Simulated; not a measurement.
**YbO (rocksalt): zero-pressure volume and bulk modulus with PBEsol**

The task here is to estimate one member of a computed series from the others.

Program: an electronic-structure code. Level of theory: DFT PBEsol, scalar-relativistic, plane waves, PAW. These are calculated values, not measurements.

## The structure to begin with

Symmetry: Fm-3m, No. 225, cubic system. Conventional cell: a = 4.860 Å, b = 4.860 Å, c = 4.860 Å, α = 90.00°, β = 90.00°, γ = 90.00°. Around Yb (site symmetry m-3m) lie 6 O at 2.43 Å. O (site symmetry m-3m) has 6 Yb at 2.43 Å as nearest neighbours.

Coordinates:

```cif
data_structure
_symmetry_space_group_name_H-M 'P 1'
_symmetry_Int_Tables_number 1
_cell_length_a 3.4365
_cell_length_b 3.4365
_cell_length_c 3.4365
_cell_angle_alpha 60.000
_cell_angle_beta 60.000
_cell_angle_gamma 60.000
_cell_volume 28.70
loop_
_atom_site_label
_atom_site_type_symbol
_atom_site_fract_x
_atom_site_fract_y
_atom_site_fract_z
_atom_site_occupancy
Yb1 Yb 0.50000 0.50000 0.50000 1
O1 O 0.00000 0.00000 0.00000 1
```

An earlier run on this cell at PBE gave -2.90 GPa at 14.349 Å³/atom (8×8×8 mesh), no gap.

Set-up of the first run:

input.yaml

```yaml
crystal:
  lattice:
    - [0.0, 2.4299996048, 2.4299996048]
    - [2.4299996048, 0.0, 2.4299996048]
    - [2.4299996048, 2.4299996048, 0.0]
  atoms:
    - { symbol: Yb, position: [0.5, 0.5, 0.5] }
    - { symbol: O, position: [0.0, 0.0, 0.0] }
basis:
  ecutwfc: 420
  ecutrho_ratio: 4
kpoints:
  mp_grid: { grid: [8, 8, 8] }
hamiltonian:
  xc: pbesol
scf:
  occupations: { method: gaussian, width: 0.05 }
output:
  forces: true
  stress: true
  eigenvalues: true
```

The run is started by

```bash
dft run input.yaml --threads 4 --pin off --max-ram 6144MiB --backend cpu --events-out ev --progress --plain --runs-dir out
```

Among the steps run: At the given cell; Stepping to 13.468 Å³/atom; Stepping to 13.195 Å³/atom; Volume × 0.98 of the new zero; Volume × 1.02 of the new zero; Volume × 0.96 of the new zero; Volume × 1.04 of the new zero.

One table of the session follows, with a row left open; its other results are not shown here.

It belongs to the step «Energy and pressure against volume». 

```
volume (Å³/atom)  energy (meV/atom)  pressure (GPa)
          12.667               9.46            6.03
          12.931                  ?               ?
          13.195               0.00            0.07
          13.459               2.00           -2.49
          13.723               8.10           -4.78
```

Q: Estimate the row for volume (Å³/atom) = 12.931 from the others.

Worked estimate for «energy (meV/atom)». A straight line through the neighbours (12.667, 9.46) and (13.195, 0.00) gives 9.46 + (0.00 − 9.46) × (12.931 − 12.667) / (13.195 − 12.667) = 4.73; a parabola fitted to 3 rows on both sides gives 2.49.

As computed: energy (meV/atom): 2.34; pressure (GPa): 2.82. In «energy (meV/atom)» the line misses by +2.39 and the parabola by +0.15.

Wall-clock times with 2 atoms in the input, where recorded: PBEsol single point (7 runs), 0.48 to 0.53 s each; PBE single point, 1.7 s. They ran on 4 threads of Intel Xeon Platinum 8375C (Ice Lake). The times give a sense of scale, and aren't a controlled comparison. The hosts were shared, and the program was a development build.
